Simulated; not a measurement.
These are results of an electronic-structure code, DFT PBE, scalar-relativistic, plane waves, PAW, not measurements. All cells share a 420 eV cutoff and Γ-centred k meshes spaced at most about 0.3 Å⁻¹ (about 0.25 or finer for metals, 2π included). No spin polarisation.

Each guess is relaxed in cell and atoms at zero pressure, on a coarse mesh first where it starts far from rest and then on a converged one. The steps can't lower the symmetry of the start, but it can rise. Energies are static (0 K, no zero-point motion).

Two unrelaxed guesses for Sc2Ta3O:

A.

```
Sc Ta O
1.0
     3.38457    0.00000    0.00000
     0.00000    3.38457    0.00000
     0.00000    0.00000    7.51852
Sc Ta O
2 3 1
Cartesian
  1.6923 0.0000 5.5627
  0.0000 1.6923 1.9558
  1.6923 0.0000 2.8837
  0.0000 1.6923 4.6349
  0.0000 0.0000 0.0000
  1.6923 1.6923 0.0000
```

B.

```
Sc Ta O
1.0
    -2.32172    2.32172    3.24357
     2.32172   -2.32172    3.24357
     2.32172    2.32172   -3.24357
Sc Ta O
2 3 1
Direct
  0.50000 0.00000 0.50000
  0.00000 0.50000 0.50000
  0.24228 0.24228 0.00000
  0.75772 0.75772 0.00000
  0.00000 0.00000 0.00000
  0.50000 0.50000 0.00000
```

Problem. Do they relax into the same structure? If not, which is lower?

Solution. No. A ends lower, by 0.55 eV/atom. A: P-4m2 at 14.4 Å³/atom → P-4m2 at 18.3 Å³/atom; B: I4/mmm at 11.7 Å³/atom → I4/mmm at 18.8 Å³/atom. Counting Sc or Ta atoms around O (for each partner element, those within 1.25 times its shortest distance or 1.15 times the sum of covalent radii, where it is the nearest in units of that sum or under 1.3; a plus sign parts groups by distance over the sum of covalent radii), the end of A has O 4 and the end of B has O 2+4. End of A. Conventional cell: a = 2.982 Å, c = 12.368 Å. Sc is surrounded by 4 Sc at 2.98 Å, 4 Ta at 3.03 Å, 2 O at 3.25 Å and 2 Ta at 3.25 Å; Ta on a site of symmetry 2mm is surrounded by 8 Ta at 2.98–3.08 Å and 4 Sc at 3.03 Å; around O lie 4 Ta at 2.11 Å, 4 O at 2.98 Å and 4 Sc at 3.25 Å; 1 more site not described. End of B. Conventional cell: a = 4.896 Å, c = 9.418 Å. Sc is surrounded by 2 O at 2.45 Å, 2 Ta at 2.45 Å, 4 Ta at 3.22 Å, 4 Sc at 3.46 Å and 4 Ta at 3.59 Å; around Ta on a site of symmetry 4mm lie 1 O at 2.09 Å, 1 Ta at 2.62 Å, 4 Sc at 3.22 Å, 4 Ta at 3.50 Å and 4 Sc at 3.59 Å; O is surrounded by 2 Ta at 2.09 Å and 4 Sc at 2.45 Å; 1 more site not described.

Ends held by symmetry can be saddle points. These runs have no spin–orbit coupling, which can matter for Ta. A magnetic state wasn't ruled out in cells without spin, among them P-4m2, I4/mmm.
